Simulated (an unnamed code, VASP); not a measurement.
**One calculation of C19O2, two programs**

```
C O
1.0
     7.39800    0.00000    0.00000
    -3.69900    6.40686    0.00000
     0.00000    0.00000   11.00000
C O
19 2
Direct
  0.97118 0.98767 0.07170
  0.19587 0.10474 0.09486
  0.97635 0.32442 0.06487
  0.19953 0.43652 0.06425
  0.97863 0.65730 0.06955
  0.19578 0.76303 0.07125
  0.31287 0.98769 0.09463
  0.53763 0.10491 0.07159
  0.31298 0.32951 0.07184
  0.53013 0.43526 0.06990
  0.30924 0.65606 0.06391
  0.53244 0.76818 0.06459
  0.64461 0.99142 0.06410
  0.86421 0.10118 0.06427
  0.64338 0.32206 0.06985
  0.86637 0.43433 0.06577
  0.64240 0.65824 0.06576
  0.86541 0.77052 0.06971
  0.07499 0.60092 0.36445
  0.25435 0.04579 0.20729
  0.99923 0.64114 0.44131
```

Alike in both runs: functional PBEsol; k mesh 2 × 2 × 1; occupations fermi-dirac, width 0.02 eV; no spin polarisation.

The unnamed code relaxed the structure, and its values are those at the end. VASP's run is a single point on that final structure, the one shown.

```csv
,VASP,unnamed code
version,VASP 6.6.1,unnamed code
potentials or method,"VASP PAW PBE potentials, release 64 (C, O)","scalar-relativistic, plane waves, PAW"
plane-wave cutoff (eV),520,420
valence electrons in the cell,88,88
```

|  | VASP | unnamed code | unnamed code less VASP |
| --- | --- | --- | --- |
| rms of the force components (eV/Å) | 0.193 | 0.002 | -0.1904 |

One of these differences is far larger than is usual between the two programs; its cause wasn't traced.

Caveats: the k mesh is coarse (spacing up to 0.49 Å⁻¹), so the values aren't converged; the standard files for N, O and F lose accuracy on very short bonds; the PAW data sets were made with another functional, which shifts forces and pressure a little (VASP).

Cost of the runs:

|  | unnamed code | VASP |
| --- | --- | --- |
| wall time | 286 s | not given |
| run on | 1 thread | 1 core |
| processor | Arm Neoverse V1 | Intel Xeon 6975P-C (Granite Rapids) |
| launch command | `dft run input.yaml --threads 1 --pin off --max-ram 3072MiB --backend cpu --events-out ev --progress --plain --runs-dir out` | `mpirun -np 1 vasp_std > vasp.out` |

Each run was timed once on a shared host, so it is rough. The unnamed code's time covers its whole relaxation, of 42 steps. The unnamed code was a development build.
